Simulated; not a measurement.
Method: DFT PBE, scalar-relativistic, plane waves, PAW. Several structures of InS4 were relaxed, and the powder pattern of one of them was computed from 10° to 70° in 2θ (λ = 1.5406 Å; lines under 1 % are left out).

Cu Kα1 powder pattern (kinematic, no thermal factors).
```
2θ (°)  relative intensity
 16.15                 100
 18.67                   9
 26.52                  29
 31.20                  13
 32.63                  16
 41.40                  35
 42.53                  21
 46.81                  11
 49.84                  12
 54.61                   8
 57.34                  10
 58.23                   8
 61.71                   2
 64.25                   4
 65.08                   5
```

Question: Which structure gives it?
A.

```cif
data_structure
_symmetry_space_group_name_H-M 'F-43m'
_symmetry_Int_Tables_number 216
_cell_length_a 9.4990
_cell_length_b 9.4990
_cell_length_c 9.4990
_cell_angle_alpha 90.000
_cell_angle_beta 90.000
_cell_angle_gamma 90.000
_cell_volume 857.12
loop_
_atom_site_label
_atom_site_type_symbol
_atom_site_symmetry_multiplicity
_atom_site_Wyckoff_symbol
_atom_site_fract_x
_atom_site_fract_y
_atom_site_fract_z
_atom_site_occupancy
In1 In 4 c 0.25000 0.25000 0.25000 1
S1 S 16 e 0.59807 0.09807 0.90193 1
```

B.

```cif
data_structure
_symmetry_space_group_name_H-M 'P-43m'
_symmetry_Int_Tables_number 215
_cell_length_a 4.7855
_cell_length_b 4.7855
_cell_length_c 4.7855
_cell_angle_alpha 90.000
_cell_angle_beta 90.000
_cell_angle_gamma 90.000
_cell_volume 109.59
loop_
_atom_site_label
_atom_site_type_symbol
_atom_site_symmetry_multiplicity
_atom_site_Wyckoff_symbol
_atom_site_fract_x
_atom_site_fract_y
_atom_site_fract_z
_atom_site_occupancy
In1 In 1 a 0.00000 0.00000 0.00000 1
S1 S 4 e 0.30642 0.69358 0.69358 1
```

C.

```cif
data_structure
_symmetry_space_group_name_H-M 'Im-3m'
_symmetry_Int_Tables_number 229
_cell_length_a 6.1210
_cell_length_b 6.1210
_cell_length_c 6.1210
_cell_angle_alpha 90.000
_cell_angle_beta 90.000
_cell_angle_gamma 90.000
_cell_volume 229.34
loop_
_atom_site_label
_atom_site_type_symbol
_atom_site_symmetry_multiplicity
_atom_site_Wyckoff_symbol
_atom_site_fract_x
_atom_site_fract_y
_atom_site_fract_z
_atom_site_occupancy
In1 In 2 a 0.00000 0.00000 0.00000 1
S1 S 8 c 0.25000 0.25000 0.25000 1
```

Answer: A. Its strongest line, at 2θ = 16.15°, has d = λ/(2 sin θ) = 5.484 Å and is the (1 1 1) reflection of the conventional F-43m cell with a = 9.499 Å. The others have their strongest lines at 26.3° (B); 20.5° (C).

The cells needn't be stable.
